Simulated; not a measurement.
# Stability checks on a candidate for BAs

The cell was reached from a generator's guess, though it ends in a space group that the Crystallography Open Database lists for this formula.

Theory: DFT PBE, scalar-relativistic, plane waves, PAW. Plane waves to 420 eV, a 10×10×10 mesh through Γ for the 2-atom cell and 0.02 eV Gaussian smearing; no spin polarisation.

```
CELL_PARAMETERS angstrom
0.00000 2.40445 2.40445
2.40445 0.00000 2.40445
2.40445 2.40445 0.00000
ATOMIC_POSITIONS crystal
B 0.75000 0.75000 0.75000
As 0.50000 0.50000 0.50000
```

Formation energies are uncorrected and refer to the elements' standard structures at the same level.

Question: These tests were run: energy against the elements; random kick, then relaxation without symmetry; phonons on a 4×4×4 q mesh. What do they show?

Answer:

| test | result |
| --- | --- |
| energy against the elements | −0.027 eV/atom |
| random kick, then relaxation without symmetry | returns |
| phonons on a 4×4×4 q mesh | no imaginary mode on the mesh |

It fails none of these tests outright. Whether a mixture of other phases lies lower isn't tested here. Undecided within the accuracy: energy against the elements.

The reference form of As is held partly by dispersion forces, which this level lacks. The kick test ran on a coarse mesh. The run for the phonons used a 12×12×12 k mesh.

Wall times, where recorded: PBE single point (4 atoms), 11 s; PBE cell relaxation (2 runs, 2 to 4 atoms), 4.1 s to 5.1 min each; PBE phonon run, 9 min. They ran on one thread of Arm Neoverse V1. The times give a sense of scale, and aren't a controlled comparison. The hosts were shared, and the program was a development build.
